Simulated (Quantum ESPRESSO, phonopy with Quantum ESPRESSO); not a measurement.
# Grüneisen parameters and expansion of ZnO (P6_3mc), part 7 of 9

Aim: how the vibrations of ZnO shift with volume, and the expansion that follows.

Quantum ESPRESSO 7.5; DFT PBE, scalar-relativistic, plane waves, GBRV ultrasoft pseudopotentials.

So far. Step 11 (Ground state at this cell, V/V0 0.985): At this level the gap is 0.78 eV on the k-mesh of the self-consistent run, which can miss the band edges. Step 12 (Zone-centre response): The Born charges sum to zero within 0.018 e; the rest is removed before use. Acoustic frequencies in this log differ from zero by the error of the sum rule, which ph.x does not impose.

### 13. A displaced supercell

One atom (for the harmonic constants) or a pair of atoms (for the cubic ones) is moved by a few hundredths of an ångström; the forces on all atoms give a column of force constants. The threshold is tight because the forces are small.

System of this step: ZnO. The cell holds 32 atoms: 16 Zn and 16 O. Cell: a = 6.530 Å, b = 6.530 Å, c = 10.536 Å, α = 90.0°, β = 90.0°, γ = 120.0°. It derives from ZnO, repeated 2×2×2.

Input file disp-00001.in:

```
&control
   calculation = 'scf'
   prefix = 'x'
   outdir = './tmp'
   pseudo_dir = './pseudo'
   tprnfor = .true.
   disk_io = 'none'
/
&system
   ibrav = 0
   nat = 32
   ntyp = 2
   ecutwfc = 45.0
   ecutrho = 270.0
   occupations = 'fixed'
   nbnd = 210
/
&electrons
   conv_thr = 1.0d-11
   mixing_beta = 0.7
   electron_maxstep = 100
/
ATOMIC_SPECIES
 Zn     65.3800  Zn.upf
 O      15.9990  O.upf
CELL_PARAMETERS angstrom
     6.529519389    0.000000000    0.000000000
    -3.264759694    5.654729665    0.000000000
     0.000000000    0.000000000   10.536350112
ATOMIC_POSITIONS crystal
 Zn     0.168280151   0.333333333   0.251586734
 Zn     0.666666667   0.333333333   0.249973250
 Zn     0.166666667   0.833333333   0.249973250
 Zn     0.666666667   0.833333333   0.249973250
 Zn     0.166666667   0.333333333   0.749973250
 Zn     0.666666667   0.333333333   0.749973250
 Zn     0.166666667   0.833333333   0.749973250
 Zn     0.666666667   0.833333333   0.749973250
 Zn     0.333333333   0.166666667   0.999973250
 Zn     0.833333333   0.166666667   0.999973250
 Zn     0.333333333   0.666666667   0.999973250
 Zn     0.833333333   0.666666667   0.999973250
 Zn     0.333333333   0.166666667   0.499973250
 Zn     0.833333333   0.166666667   0.499973250
 Zn     0.333333333   0.666666667   0.499973250
 Zn     0.833333333   0.666666667   0.499973250
 O      0.333333333   0.166666667   0.189531750
 O      0.833333333   0.166666667   0.189531750
 O      0.333333333   0.666666667   0.189531750
 O      0.833333333   0.666666667   0.189531750
 O      0.333333333   0.166666667   0.689531750
 O      0.833333333   0.166666667   0.689531750
 O      0.333333333   0.666666667   0.689531750
 O      0.833333333   0.666666667   0.689531750
 O      0.166666667   0.333333333   0.439531750
 O      0.666666667   0.333333333   0.439531750
 O      0.166666667   0.833333333   0.439531750
 O      0.666666667   0.833333333   0.439531750
 O      0.166666667   0.333333333   0.939531750
 O      0.666666667   0.333333333   0.939531750
 O      0.166666667   0.833333333   0.939531750
 O      0.666666667   0.833333333   0.939531750
K_POINTS automatic
 4 4 2 0 0 0
```

Started as:

```bash
$ OMP_NUM_THREADS=1 mpirun -n 2 pw.x -nk 2 -in disp-00001.in > disp-00001.out
```

What it wrote:

```text
[banner, memory and clock lines left out]
Program PWSCF v.7.5

     G-vector sticks info

     bravais-lattice index     =            0
     lattice parameter (alat)  =      12.3390  a.u.
     unit-cell volume          =    2625.3056 (a.u.)^3
     number of atoms/cell      =           32
     number of atomic types    =            2
     number of electrons       =       416.00
     number of Kohn-Sham states=          210
     kinetic-energy cutoff     =      45.0000  Ry
[...]
atom    1 type  1   force =    -0.00396427    0.00006645   -0.00683643
     atom    2 type  1   force =     0.00108173   -0.00021700   -0.00065685
     atom    3 type  1   force =     0.00025578   -0.00047807   -0.00054092
[...]
atom   31 type  2   force =    -0.00001231    0.00006065   -0.00010273
     atom   32 type  2   force =     0.00002221   -0.00008030   -0.00028120

     Total force =     0.009732     Total SCF correction =     0.000015
     Message from routine punch:
     Nothing written, as per user request (disk_io='none')
[key lines of the parts left out:]
!    total energy              =   -7902.64950995 Ry
convergence has been achieved in  15 iterations
```

Run time: 34 min. Hardware: 2 MPI ranks of Arm Neoverse V1, shared host.

### 14. Lattice dynamics at this volume, V/V0 0.985

This step: DFT PBE, scalar-relativistic, plane waves, GBRV ultrasoft pseudopotentials (phonopy with Quantum ESPRESSO 4.10.0 / 7.5).

Elapsed: 35 min, on 8 threads.

No mode is imaginary beyond numerical noise along the path. The highest zone-centre mode (no LO–TO term) moved by +2.0 % for a volume change of -1.5 %.

The time given is that of the 4 pw.x runs on displaced cells behind this step.

### 15. A cell at another volume, V/V0 1.03

The volume is fixed at the new value while shape and atoms relax, so that only the volume differs between members of the series.

This step: DFT PBE, scalar-relativistic, plane waves, GBRV ultrasoft pseudopotentials (Quantum ESPRESSO 7.5).

System of this step: ZnO. The structure is hexagonal, space group P6_3mc (No. 186). The conventional cell has a = 3.313 Å, b = 3.313 Å, c = 5.349 Å, α = 90.00°, β = 90.00°, γ = 120.00°. Nearest to Zn lie 4 O at 2.02 to 2.03 Å. Nearest to O lie 4 Zn at 2.02 to 2.03 Å. Farther neighbours and most contacts between anions are not listed.

Input file relax.in:

```
&control
   calculation = 'vc-relax'
   prefix = 'x'
   outdir = './tmp'
   pseudo_dir = './pseudo'
   tprnfor = .true.
   tstress = .true.
   forc_conv_thr = 2.0d-05
   etot_conv_thr = 1.0d-07
   nstep = 40
/
&system
   ibrav = 0
   nat = 4
   ntyp = 2
   ecutwfc = 45.0
   ecutrho = 270.0
   occupations = 'fixed'
   nbnd = 28
/
&electrons
   conv_thr = 1.0d-11
   mixing_beta = 0.7
   electron_maxstep = 100
/
&ions
/
&cell
   press_conv_thr = 0.1
   cell_dofree = 'shape'
/
ATOMIC_SPECIES
 Zn     65.3800  Zn.upf
 O      15.9990  O.upf
CELL_PARAMETERS angstrom
     3.313270141    0.000000000    0.000000000
    -1.656635070    2.869376112    0.000000000
     0.000000000    0.000000000    5.348720926
ATOMIC_POSITIONS crystal
 Zn     0.333333333   0.666666667   0.499981833
 Zn     0.666666667   0.333333333  -0.000018167
 O      0.666666667   0.333333333   0.379028167
 O      0.333333333   0.666666667   0.879028167
K_POINTS automatic
 10 10 6 0 0 0
```

Started as:

```bash
$ OMP_NUM_THREADS=1 mpirun -n 8 pw.x -nk 8 -in relax.in > relax.out
```

What it wrote:

```text
[banner, memory and clock lines left out]
Program PWSCF v.7.5

     Message from routine setup:
     using ibrav=0 with symmetry is DISCOURAGED, use correct ibrav instead

     G-vector sticks info

     bravais-lattice index     =            0
     lattice parameter (alat)  =       6.2612  a.u.
     unit-cell volume          =     343.1554 (a.u.)^3
     number of atoms/cell      =            4
     number of atomic types    =            2
     number of electrons       =        52.00
     number of Kohn-Sham states=           28
     kinetic-energy cutoff     =      45.0000  Ry
     charge density cutoff     =     270.0000  Ry
     scf convergence threshold =      1.0E-11
     mixing beta               =       0.7000
     number of iterations used =            8  plain     mixing
     energy convergence thresh.=      1.0E-07
     force convergence thresh. =      2.0E-05
     press convergence thresh. =      1.0E-01
     Exchange-correlation= SLA  PW   PBE  PBE
                           (   1   4   3   4   0   0   0)
     nstep                     =           40

     celldm(1)=   6.261173  celldm(2)=   0.000000  celldm(3)=   0.000000
     celldm(4)=   0.000000  celldm(5)=   0.000000  celldm(6)=   0.000000

     crystal axes: (cart. coord. in units of alat)
               a(1) = (   1.000000   0.000000   0.000000 )
               a(2) = (  -0.500000   0.866025   0.000000 )
               a(3) = (   0.000000   0.000000   1.614333 )

     reciprocal axes: (cart. coord. in units 2 pi/alat)
               b(1) = (  1.000000  0.577350 -0.000000 )
               b(2) = (  0.000000  1.154701  0.000000 )
               b(3) = (  0.000000 -0.000000  0.619451 )

     PseudoPot. # 1 for Zn read from file:
     ./pseudo/Zn.upf
     Pseudo is Ultrasoft, Zval = 20.0
     Using radial grid of  943 points,  6 beta functions with:
                l(1) =   0
                l(2) =   0
                l(3) =   1
[...]
Q(r) pseudized with  8 coefficients,  rinner =    1.100   1.100   1.100
                                                       1.100   1.100

     PseudoPot. # 2 for O  read from file:
     ./pseudo/O.upf
     Pseudo is Ultrasoft + core correction, Zval =  6.0
     Using radial grid of  737 points,  5 beta functions with:
[...]
l(4) =   1
                l(5) =   2
     Q(r) pseudized with  8 coefficients,  rinner =    0.900   0.900   0.900
                                                       0.900   0.900

     atomic species   valence    mass     pseudopotential
     Zn               20.00    65.38000     Zn( 1.00)
     O                 6.00    15.99900     O ( 1.00)

     12 Sym. Ops. (no inversion) found ( 6 have fractional translation)

   Cartesian axes

     site n.     atom                  positions (alat units)
[...]
k = 0.0000-0.5774-0.0000 (  1734 PWs)   bands (ev):

[...]
k = 0.0000-0.5774 0.1032 (  1756 PWs)   bands (ev):

[...]
k = 0.0000-0.5774 0.2065 (  1748 PWs)   bands (ev):

[...]
k = 0.0000-0.5774-0.3097 (  1752 PWs)   bands (ev):

[...]
k = 0.2000 0.5774-0.3097 (  1760 PWs)   bands (ev):

[...]
k = 0.3000 0.5196 0.1032 (  1744 PWs)   bands (ev):

[...]
k = 0.3000 0.5196 0.2065 (  1750 PWs)   bands (ev):

  -115.6053-115.6053 -69.8015 -69.8013 -69.7988 -69.7988 -69.7986 -69.7983
[...]
6.3441   6.6024  14.6526  15.1650

          k = 0.3000 0.5196-0.3097 (  1750 PWs)   bands (ev):

  -115.6053-115.6053 -69.8015 -69.8015 -69.7987 -69.7987 -69.7985 -69.7985
    -9.0314  -9.0314   2.3483   2.3483   2.5902   2.5902   2.9799   2.9799
     3.3615   3.3615   3.7401   3.7401   4.2175   4.2175   5.3597   5.3597
     6.6230   6.6230  14.9111  14.9111

     highest occupied, lowest unoccupied level (ev):     7.7586    8.4734

!    total energy              =    -987.83080854 Ry
     estimated scf accuracy    <          2.4E-15 Ry

     The total energy is the sum of the following terms:
     one-electron contribution =    -824.73470075 Ry
     hartree contribution      =     432.41962440 Ry
     xc contribution           =     -99.11668692 Ry
     ewald contribution        =    -496.39904527 Ry

     convergence has been achieved in   5 iterations

     Forces acting on atoms (cartesian axes, Ry/au):

[...]
atom    3 type  2   force =     0.00000000    0.00000000    0.00002214
     atom    4 type  2   force =    -0.00000000   -0.00000000    0.00002214

     Total force =     0.000044     Total SCF correction =     0.000000

     Computing stress (Cartesian axis) and pressure

          total   stress  (Ry/bohr**3)                   (kbar)     P=      -37.41
[...]
0.00000000  -0.00025426   0.00000000            0.00      -37.40        0.00
   0.00000000   0.00000000  -0.00025446            0.00        0.00      -37.43

     Volume is kept fixed: isostatic pressure set to zero
     Message from routine bfgs:
     history already reset at previous step: exiting
     Energy error            =      2.8E-09 Ry
     Gradient error          =      2.2E-05 Ry/Bohr
     Cell gradient error     =      2.0E-02 kbar

     bfgs failed after   4 scf cycles and   3 bfgs steps, convergence not achieved
     (criteria: energy <  1.0E-07 Ry, force <  2.0E-05 Ry/Bohr, cell <  1.0E-01 kbar)

     End of BFGS Geometry Optimization

     Final enthalpy           =    -987.8308085382 Ry

     File ./tmp/x.bfgs deleted, as requested
Begin final coordinates
     new unit-cell volume =    343.15542 a.u.^3 (    50.85039 Ang^3 )
     density =      5.31493 g/cm^3

CELL_PARAMETERS (angstrom)
[...]
-1.656633335   2.869373108   0.000000000
  -0.000000000  -0.000000000   5.348732126

ATOMIC_POSITIONS (crystal)
[...]
O                0.6666666670        0.3333333330        0.3790385124
O                0.3333333330        0.6666666670        0.8790385124
End final coordinates

     Writing config-only to output data dir ./tmp/x.save/ :
     XML data file

     XML data file, charge density, pseudopotentials, collected wavefunctions
```

Elapsed: 22 s, on 8 MPI ranks.

The run stopped before the relaxation met all its tests.

### 16. A cell at another volume, V/V0 0.97

Each volume of the series is relaxed in shape and positions, since modes respond to internal strain as well.

relax.in, as its differences from that of step 15:

```diff
@@ -35,5 +35,5 @@
 CELL_PARAMETERS angstrom
-     3.313270141    0.000000000    0.000000000
-    -1.656635070    2.869376112    0.000000000
-     0.000000000    0.000000000    5.348720926
+     3.247643500    0.000000000    0.000000000
+    -1.623821750    2.812541773    0.000000000
+     0.000000000    0.000000000    5.242777681
 ATOMIC_POSITIONS crystal
```

What it wrote:

```text
[banner, memory and clock lines left out]
Program PWSCF v.7.5

     Message from routine setup:
     using ibrav=0 with symmetry is DISCOURAGED, use correct ibrav instead

     G-vector sticks info

     bravais-lattice index     =            0
     lattice parameter (alat)  =       6.1372  a.u.
     unit-cell volume          =     323.1658 (a.u.)^3
     number of atoms/cell      =            4
     number of atomic types    =            2
     number of electrons       =        52.00
[...]
atom    4 type  2   force =    -0.00000000    0.00000000    0.00000485

     Total force =     0.000010     Total SCF correction =     0.000000

     Computing stress (Cartesian axis) and pressure

          total   stress  (Ry/bohr**3)                   (kbar)     P=       40.97
[...]
-0.00000000   0.00027840  -0.00000000           -0.00       40.95       -0.00
   0.00000000   0.00000000   0.00027868            0.00        0.00       41.00

     XML data file, charge density, pseudopotentials, collected wavefunctions
[key lines of the parts left out:]
!    total energy              =    -987.83002640 Ry
convergence has been achieved in  14 iterations
```

Elapsed: 48 s, on 8 MPI ranks; 6.4 min of CPU time.

Little changed from the start: no atom moved by 0.005 Å and no cell edge by 0.1 %.

After the last step pw.x solved the final cell once more on a basis chosen for it, which moves the energy without moving the atoms.

### 17. Self-consistent run, V/V0 0.97

A tight ground state at this cell gives the energy of this member; its pressure is the stress at this cutoff, which can carry an offset from the finite basis.

Input file scf.in:

```
&control
   calculation = 'scf'
   prefix = 'x'
   outdir = './tmp'
   pseudo_dir = './pseudo'
   tprnfor = .true.
   tstress = .true.
/
&system
   ibrav = 0
   nat = 4
   ntyp = 2
   ecutwfc = 45.0
   ecutrho = 270.0
   occupations = 'fixed'
   nbnd = 28
/
&electrons
   conv_thr = 1.0d-12
   mixing_beta = 0.7
   electron_maxstep = 100
/
ATOMIC_SPECIES
 Zn     65.3800  Zn.upf
 O      15.9990  O.upf
CELL_PARAMETERS angstrom
     3.248226118    0.000000000    0.000000000
    -1.624113059    2.813046335    0.000000000
     0.000000000    0.000000000    5.240897107
ATOMIC_POSITIONS crystal
 Zn     0.333333333   0.666666667   0.499937146
 Zn     0.666666667   0.333333333  -0.000062854
 O      0.666666667   0.333333333   0.379072854
 O      0.333333333   0.666666667   0.879072854
K_POINTS automatic
 10 10 6 0 0 0
```

Started as:

```bash
$ OMP_NUM_THREADS=1 mpirun -n 8 pw.x -nk 8 -in scf.in > scf.out
```

What it wrote:

```text
[banner, memory and clock lines left out]
Program PWSCF v.7.5

     Message from routine setup:
     using ibrav=0 with symmetry is DISCOURAGED, use correct ibrav instead

     G-vector sticks info

     bravais-lattice index     =            0
     lattice parameter (alat)  =       6.1383  a.u.
     unit-cell volume          =     323.1658 (a.u.)^3
     number of atoms/cell      =            4
     number of atomic types    =            2
     number of electrons       =        52.00
[...]
atom    4 type  2   force =     0.00000000    0.00000000    0.00000485

     Total force =     0.000010     Total SCF correction =     0.000000

     Computing stress (Cartesian axis) and pressure

          total   stress  (Ry/bohr**3)                   (kbar)     P=       40.97
   0.00027838   0.00000000   0.00000000           40.95        0.00        0.00
   0.00000000   0.00027838   0.00000000            0.00       40.95        0.00
   0.00000000   0.00000000   0.00027866            0.00        0.00       40.99

     XML data file, charge density, pseudopotentials, collected wavefunctions
[key lines of the parts left out:]
!    total energy              =    -987.83002650 Ry
convergence has been achieved in  13 iterations
```

Elapsed: 9.9 s, on 8 MPI ranks; 79 s of CPU time.

The run ends at a pressure of 4.10 GPa, with forces up to 1.2e-4 eV/Å.

### 18. Born charges and dielectric tensor

In a polar crystal the Born charges and ε∞ give the long-range dipole term that a finite supercell misses. They are those of this k-mesh and were not tested on a denser one; where the gap is small they converge slowly, and the LO modes with them.

Input file ph.in:

```
phonons
&inputph
   prefix = 'x'
   outdir = './tmp'
   fildyn = 'x.dyn'
   tr2_ph = 1.0d-18
   epsil = .true.
/
0.000000000 0.000000000 0.000000000
```

scf.in is that of step 17.

Started as:

```bash
$ OMP_NUM_THREADS=1 mpirun -n 8 ph.x -nk 8 -in ph.in > ph.out
```

What it wrote:

```text
[banner, memory and clock lines left out]
Program PHONON v.7.5

     ./tmp/x.save/

     IMPORTANT: XC functional enforced from input :
     Exchange-correlation= PBE
                           (   1   4   3   4   0   0   0)
     Any further DFT definition will be discarded
     Please, verify this is what you really want

     G-vector sticks info

     Check: negative core charge=   -0.000003
     Reading collected, re-writing distributed wavefunctions in ./tmp/

     Number and degeneracy of irreps per q-point
       N         xq(1)         xq(2)         xq(3)   N irreps
[...]
**************************************************************************

     Mode symmetry, C_6v (6mm)  point group:

     freq (   1-   2) =         -0.8  [cm-1]   --> E_1             I+R
     freq (   3-   3) =         11.5  [cm-1]   --> A_1             I+R
     freq (   4-   5) =         85.5  [cm-1]   --> E_2             R
     freq (   6-   6) =        252.4  [cm-1]   --> B_1
     freq (   7-   7) =        370.3  [cm-1]   --> A_1             I+R
     freq (   8-   9) =        390.6  [cm-1]   --> E_1             I+R
     freq (  10-  11) =        423.0  [cm-1]   --> E_2             R
     freq (  12-  12) =        533.3  [cm-1]   --> B_1
```

Elapsed: 9.8 min, on 8 MPI ranks.

The Born charges sum to zero within 0.017 e; the rest is removed before use. Acoustic frequencies in this log differ from zero by the error of the sum rule, which ph.x does not impose.

[end of part 7 of 9]

[Logs are printed without paths, hosts, clocks, repeated set-up lines and the standing remarks that a program may print on its own settings, such as how far it seeks lower states.]

[Hosts, paths, dates, database ids (printed as entryN), source tags and the programs' standing remarks are cut or masked in the printed files.]

[A step with changed settings may run another functional than the one named; its input shows which.]

[Of the runs on displaced cells, only some may be shown.]
